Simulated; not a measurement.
The calculation used an electronic-structure code, DFT PBE, scalar-relativistic, plane waves, PAW. All cells share a 420 eV cutoff and Γ-centred k meshes spaced about 0.3 Å⁻¹ or finer (0.25 for metals, 2π included). No spin polarisation.

These are static total energies at zero pressure.

Two relaxed structures of LuAl3N4:

A.

Space group P3m1 (No. 156). a = 3.254 Å, b = 3.254 Å, c = 10.556 Å, α = 90.00°, β = 90.00°, γ = 120.00°
```
atom  site  symmetry       x       y       z
  Lu    1a       3m. 0.0000  0.0000  0.7489
  Al    1a       3m. 0.0000  0.0000  0.2506
  Al    1b       3m. 0.3333  0.6667  0.0187
  Al    1b       3m. 0.3333  0.6667  0.4829
   N    1a       3m. 0.0000  0.0000  0.9649
   N    1a       3m. 0.0000  0.0000  0.4319
   N    1b       3m. 0.3333  0.6667  0.6624
   N    1b       3m. 0.3333  0.6667  0.1997
```

B.

Space group I-42m (No. 121). a = 4.628 Å, b = 4.628 Å, c = 9.009 Å, α = 90.00°, β = 90.00°, γ = 90.00°
| atom | site | symmetry | x | y | z |
| --- | --- | --- | --- | --- | --- |
| Lu | 2a | -42m | 0.0000 | 0.0000 | 0.0000 |
| Al | 2b | -42m | 0.5000 | 0.5000 | 0.0000 |
| Al | 4d | -4.. | 0.5000 | 0.0000 | 0.2500 |
| N | 8i | ..m | 0.7743 | 0.7743 | 0.3647 |

Question: Which form is favoured at zero pressure, and by what margin per atom?

Answer: B is lower, by 6 meV/atom. A has Lu and Al ordered on wurtzite sites, space group P3m1 (No. 156), 12.1 Å³/atom and a gap of 2.72 eV on its mesh; B has Lu and Al ordered on zinc blende sites, space group I-42m (No. 121), 12.1 Å³/atom and a gap of 2.66 eV. Counting N atoms around Al and Lu (those within 1.25 times the shortest such distance or 1.15 times the sum of covalent radii; a plus sign parts nearer from farther groups), A has Lu 3+1, Al 4 and B has Lu 4, Al 4. In A, Lu is surrounded by 3 N at 2.09 Å, 1 N at 2.28 Å, 6 Lu at 3.25 Å, 1 N at 3.35 Å and 6 Al at 3.38–3.41 Å; Al on its first site is surrounded by 4 N at 1.91–1.95 Å; N on its first site has 3 Al at 1.96 Å and 1 Lu at 2.28 Å; 5 more sites not described. In B, Lu has 4 N at 2.17 Å and 12 Al at 3.23–3.27 Å; Al on a site of symmetry -42m has 4 N at 1.92 Å, 8 Al at 3.23 Å and 4 Lu at 3.27 Å; N is surrounded by 3 Al at 1.92–1.94 Å and 1 Lu at 2.17 Å; 1 more site not described. Both come from trial cells of a structure search, whose lowest cell (Pmn2_1, 12.0 Å³/atom) lies 73 meV/atom below the lower of the two.

Kohn–Sham gaps at this level usually fall short of measured ones. Cells relaxed within their symmetry can be saddle points. Some types were kept out of the candidates beforehand, so the set may lack a known form.

Cost: 3 of the runs behind this (PBE cell relaxation; inputs of 8 to 16 atoms) needed 2.2 to 10 min of wall time each, on one thread of Intel Xeon at 2.5 GHz (Skylake/Cascade Lake). Launch command: `dft run input.yaml --threads 1 --pin off --max-ram 2560MiB --backend cpu --events-out ev --progress --plain --runs-dir out`. The hosts were shared with other jobs. The program was a development build.
